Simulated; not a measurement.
A crystal relaxed with r2SCAN in a plane-wave code has space group I-42m (No. 121) and a = 6.457 Å, c = 12.905 Å.

```
atom  site       x       y       z
  Xx    2a  0.0000  0.0000  0.0000
  Sb    8i  0.2394  0.2394  0.1208
  In    4d  0.0000  0.5000  0.2500
  In    2b  0.5000  0.5000  0.0000
```

r2SCAN gives a direct gap of 0.51 eV at Γ. HSE06 gives a direct gap of 0.73 eV at Γ. Meshes: r2SCAN 6×6×6, HSE06 4×4×4.

**Question.** Which element is Xx?
A. Al
B. Ga
C. Tl
D. B

**Answer.** A. Xx is Al: AlIn3Sb4 as one 8-atom ordering (I-42m) on the zincblende lattice. Around Al lie 4 Sb at 2.69 Å; around Sb lie 1 Al at 2.69 Å and 3 In at 2.83–2.84 Å; around In lie 4 Sb at 2.83 Å; around In lie 4 Sb at 2.84 Å.

Values at 0 K without nuclear motion; spin polarisation is off, and the phase may be a hypothetical one.

No spin-orbit coupling is included; it can move band edges with weight on the heavy atoms by tenths of an eV.

Run times: 5 timed runs behind this (inputs of 8 atoms) took 40 s to 2.9 min of wall time each (median 76 s), on 2 threads of AMD EPYC 7R13 (Zen 3), plus one NVIDIA H100 GPU for one of the runs. The hosts were shared, so the times are rough. The program was a development build.
